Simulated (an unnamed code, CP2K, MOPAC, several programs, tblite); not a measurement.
## Many methods on one cell: Ag2HgSnSe4 (kesterite)

Ag2HgSnSe4 in the kesterite structure, relaxed with r2SCAN in the unnamed code, was computed with several methods. Space group I-4 (No. 82), tetragonal; conventional cell a = 6.131 Å, c = 12.019 Å, 28.24 Å³ an atom. Ag has 4 Se at 2.66 Å; Ag has 4 Se at 2.64 Å; Hg has 4 Se at 2.68 Å; Sn has 4 Se at 2.57 Å; Se has 1 Sn at 2.57 Å and 2 Ag at 2.64–2.66 Å and 1 Hg at 2.68 Å. These are computed values for a spin-unpolarised cell that may be hypothetical; none is a measurement.

Space group I-4 (No. 82). a = 6.131 Å, b = 6.131 Å, c = 12.019 Å, α = 90.00°, β = 90.00°, γ = 90.00°

| atom | site | symmetry | x | y | z |
| --- | --- | --- | --- | --- | --- |
| Ag | 2a | -4.. | 0.0000 | 0.0000 | 0.0000 |
| Ag | 2c | -4.. | 0.0000 | 0.5000 | 0.2500 |
| Hg | 2d | -4.. | 0.5000 | 0.0000 | 0.2500 |
| Sn | 2b | -4.. | 0.5000 | 0.5000 | 0.0000 |
| Se | 8g | 1 | 0.2402 | 0.7539 | 0.3782 |

Gaps and times are for a single point on this cell; volume and bulk modulus come from each method's own relaxation or energy curve at fixed shape, which is too stiff where a cell has free coordinates or axes. Times are rough, from shared hosts (Arm Neoverse V2), and each method has its own mesh and cell size. A double dagger marks a value from a curve with shape and coordinates held. PM7 (MOPAC) and PM6 (MOPAC): levels, charges or heat of formation failed a check of plausibility, so no values are given. PM6 (MOPAC), PM7 (MOPAC), GFN1-xTB (tblite), GFN2-xTB (tblite) treat a cluster of cells at its zone centre, which samples few k points: where these miss a band edge, the gap comes out too large for that reason alone. Gaps from k meshes are read at a limited set of points (mesh, symmetry points, PBE's band edges), so each method's own least gap may be somewhat smaller. xTB and the PM methods were fitted mostly to molecules, and can miss a solid's gap by electronvolts. Minimal bases can be far off for gaps. d marks a direct gap, i an indirect one (no mark: not told apart), a dash a value that wasn't computed or didn't pass its checks.

```json
{"method": "GFN1-xTB (tblite)", "kind": "tight binding", "gap (eV)": "0.04", "own volume (Å³/atom)": "27.30‡", "bulk modulus (GPa)": "52‡", "atoms computed": "64", "processor time": "–"}
{"method": "GFN2-xTB (tblite)", "kind": "tight binding", "gap (eV)": "0.23", "own volume (Å³/atom)": "–", "bulk modulus (GPa)": "–", "atoms computed": "64", "processor time": "–"}
{"method": "PM7 (MOPAC)", "kind": "semi-empirical", "gap (eV)": "–", "own volume (Å³/atom)": "–", "bulk modulus (GPa)": "–", "atoms computed": "64", "processor time": "–"}
{"method": "light PBE (260 eV, its own mesh)", "kind": "light plane-wave", "gap (eV)": "0.02", "own volume (Å³/atom)": "–", "bulk modulus (GPa)": "–", "atoms computed": "8", "processor time": "9.2 s"}
{"method": "PM6 (MOPAC)", "kind": "semi-empirical", "gap (eV)": "–", "own volume (Å³/atom)": "–", "bulk modulus (GPa)": "–", "atoms computed": "64", "processor time": "–"}
{"method": "PBE/SZV (CP2K)", "kind": "small basis", "gap (eV)": "0.02", "own volume (Å³/atom)": "–", "bulk modulus (GPa)": "–", "atoms computed": "8", "processor time": "–"}
{"method": "PBE/DZVP (CP2K)", "kind": "small basis", "gap (eV)": "0.02", "own volume (Å³/atom)": "29.63‡", "bulk modulus (GPa)": "44‡", "atoms computed": "8", "processor time": "–"}
{"method": "PBE", "kind": "semilocal", "gap (eV)": "0.02", "own volume (Å³/atom)": "29.13", "bulk modulus (GPa)": "46‡", "atoms computed": "8", "processor time": "70 s"}
{"method": "r2SCAN", "kind": "semilocal", "gap (eV)": "0.01", "own volume (Å³/atom)": "28.24", "bulk modulus (GPa)": "52‡", "atoms computed": "8", "processor time": "2.4 min"}
```

Volumes against r2SCAN's: PBE +3.2 %.

With PBE and r2SCAN the bands overlap or touch, or nearly. Semilocal functionals can close a real gap, so this doesn't show a metal; small gaps of other methods may in turn close between the points read or with spin-orbit coupling, and the solid may be a semimetal.

Spin-orbit coupling is left out; in compounds of Pb, Bi, Tl or Hg it can lower a gap by up to about 1 eV, split its edges or invert the bands.
